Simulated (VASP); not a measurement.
The system is Na3AlO3.

```
CELL_PARAMETERS angstrom
3.25369 0.00000 0.00000
0.00000 3.29608 0.00000
0.00000 0.00000 8.09977
ATOMIC_POSITIONS crystal
Na 0.00000 0.00000 0.00000
Na 0.50000 0.50000 0.26700
Na 0.50000 0.50000 0.73300
Al 0.00000 0.00000 0.50000
O 0.50000 0.50000 0.00000
O 0.00000 0.00000 0.32630
O 0.00000 0.00000 0.67370
```

The cell was built by a generator and needn't be a form met in nature.

| Item | Value |
| --- | --- |
| Program | VASP 6.6.1 |
| Task | relaxation of cell and atoms |
| Functional | PBE |
| Potentials or basis | VASP PAW PBE potentials, release 64 (Na_pv, Al, O) |
| Cutoff | 520 eV |
| k mesh | 4 × 4 × 2 |
| Occupations | gaussian, width 0.15 eV |
| Spin | no spin polarisation |

At the start: pressure 38.2 GPa; volume 12.41 Å³/atom.

**Question.** How do energy, volume and symmetry change on relaxing?

**Answer.** Over 17 steps the energy falls by 606.8 meV/atom and the volume is 15.04 Å³/atom (+21.2 %); space group P4/mmm (No. 123, to 0.05 Å).

Step by step:
```tsv
step	energy change (eV)	largest force (eV/Å)	pressure (GPa)	volume (Å³)
1	0.0000	16.5025	38.23	86.87
2	12.0706	0.4416	-4.16	125.93
3	4.0130	1.4871	-10.28	124.49
4	2.9415	2.0646	-9.14	118.47
5	-0.9408	4.2960	-6.11	102.36
6	-3.0461	3.6019	-0.07	94.54
7	-3.5128	1.2212	6.29	90.68
8	-3.5133	1.0603	7.53	90.49
9	-3.5135	1.1303	7.41	90.56
10	-3.8786	1.1049	2.46	97.48
11	-4.0485	1.0774	-1.63	105.86
12	-4.0544	1.0743	-2.80	107.63
13	-4.0728	1.3844	1.65	106.80
14	-4.1151	0.3570	-0.13	107.16
15	-4.1820	0.2284	-0.29	106.62
16	-4.2460	0.1357	-0.65	105.04
17	-4.2473	0.0639	-0.43	105.27
```

Final structure:
```
CELL_PARAMETERS angstrom
3.34780 0.00000 0.00000
0.00000 3.36465 0.00000
0.00000 0.00000 9.34533
ATOMIC_POSITIONS crystal
Na 0.00000 0.00000 0.00000
Na 0.50000 0.50000 0.23911
Na 0.50000 0.50000 0.76089
Al 0.00000 0.00000 0.50000
O 0.50000 0.50000 0.00000
O 0.00000 0.00000 0.32102
O 0.00000 0.00000 0.67898
```

Caveat: the k mesh is coarse (spacing up to 0.48 Å⁻¹), so the values aren't converged; the volume moved by over 15 % at a fixed basis, so the end points are rough.

Timing: the PBE cell relaxation behind this (7 atoms in its input) took 1.8 min of wall time on 4 MPI ranks of AMD EPYC 7R13 (Zen 3). Launch command: `mpirun -np 4 vasp_std > vasp.out`. The host was shared with other jobs.
